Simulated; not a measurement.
Elements on the sites of an ideal zinc blende lattice, at a guessed lattice constant:

```yaml
crystal:
  lattice:
    - [-5.28275, -5.28275, 0.00000]
    - [0.00000, 5.28275, 5.28275]
    - [-5.28275, 5.28275, -5.28275]
  atoms:
    - { symbol: B, position: [0.66667, 0.33333, 0.33333] }
    - { symbol: Al, position: [0.00000, 0.00000, 0.00000] }
    - { symbol: Al, position: [0.83333, 0.16667, 0.66667] }
    - { symbol: Al, position: [0.33333, 0.16667, 0.66667] }
    - { symbol: Al, position: [0.83333, 0.66667, 0.66667] }
    - { symbol: Al, position: [0.66667, 0.83333, 0.33333] }
    - { symbol: P, position: [0.33333, 0.16667, 0.91667] }
    - { symbol: P, position: [0.83333, 0.16667, 0.91667] }
    - { symbol: P, position: [0.66667, 0.33333, 0.58333] }
    - { symbol: P, position: [0.16667, 0.33333, 0.58333] }
    - { symbol: P, position: [0.50000, 0.50000, 0.25000] }
    - { symbol: P, position: [0.00000, 0.50000, 0.25000] }
    - { symbol: P, position: [0.33333, 0.66667, 0.91667] }
    - { symbol: P, position: [0.83333, 0.66667, 0.91667] }
    - { symbol: P, position: [0.66667, 0.83333, 0.58333] }
    - { symbol: P, position: [0.16667, 0.83333, 0.58333] }
    - { symbol: P, position: [0.50000, 0.00000, 0.25000] }
    - { symbol: P, position: [0.00000, 0.00000, 0.25000] }
    - { symbol: Ga, position: [0.16667, 0.33333, 0.33333] }
    - { symbol: Ga, position: [0.00000, 0.50000, 0.00000] }
    - { symbol: Ga, position: [0.33333, 0.66667, 0.66667] }
    - { symbol: Ga, position: [0.16667, 0.83333, 0.33333] }
    - { symbol: In, position: [0.50000, 0.00000, 0.00000] }
    - { symbol: In, position: [0.50000, 0.50000, 0.00000] }
```

Cell and atoms were relaxed without symmetry on coarser meshes and computed once more. All numbers below come from DFT PBE, scalar-relativistic, plane waves, PAW.

Cutoff 420 eV; k points 4×4×3 on the computed 24-atom cell (Γ-centred); Gaussian smearing, width 0.02 eV; no spin polarisation.

The relaxation ran on 2×2×2 (shifted) and then 3×3×2 k points with a smearing of 0.1 eV, from sites shaken by 0.02 Å.

Task: What does the relaxation give?

Result: A volume of 20.85 Å³/atom and a gap on the mesh of 1.06 eV. It lies 0.40 eV/atom below the elements' standard states (static lattices, no corrections for gases). The atoms leave their sites by 0.15 Å (root mean square) and 0.34 Å at most, and the cell stretches by up to 0.2 % at fixed volume.

```xyz
24
Lattice="-5.5065 -5.4952 -0.0023 -0.0013 5.4988 5.4996 -5.5202 5.5067 -5.5061" Properties=species:S:1:pos:R:3 pbc="T T T"
B    -5.5756    0.0392   -0.0396
Al   -5.4740    5.4478   -5.4515
Al   -8.2239   -0.0131   -2.6909
Al   -5.4609    2.6560   -2.6551
Al   -8.2221    2.6881    0.0074
Al   -5.5858    2.7759    2.7208
P    -6.7347    4.0584   -4.0558
P    -9.6683    1.3040   -4.0288
P    -6.7591    1.2131   -1.2173
P    -4.1196    4.1174   -1.3649
P    -4.3909    1.3121    1.1500
P    -6.7588   -1.2248    1.2244
P    -6.8302    6.9479   -1.4487
P    -9.6723    4.0230   -1.3070
P    -6.9240    4.1599    1.3359
P    -4.1188    6.8658    1.3806
P    -4.3902   -1.1526   -1.3159
P    -1.3429    1.3357   -1.3362
Ga   -2.7509    2.7490   -0.0089
Ga   -5.4970   -2.6829    2.6771
Ga   -5.5064    5.5307   -0.0288
Ga   -2.7519    5.5131    2.7533
In   -2.8272   -2.6765   -0.0102
In   -2.8306    0.0085    2.6795
```

The gap is read on a mesh, which can miss the band edges, so it can be too wide.

Cost: 2 runs of about 13 core-minutes in all (earlier runs that led there not counted), on Arm Neoverse N1 (shared hosts).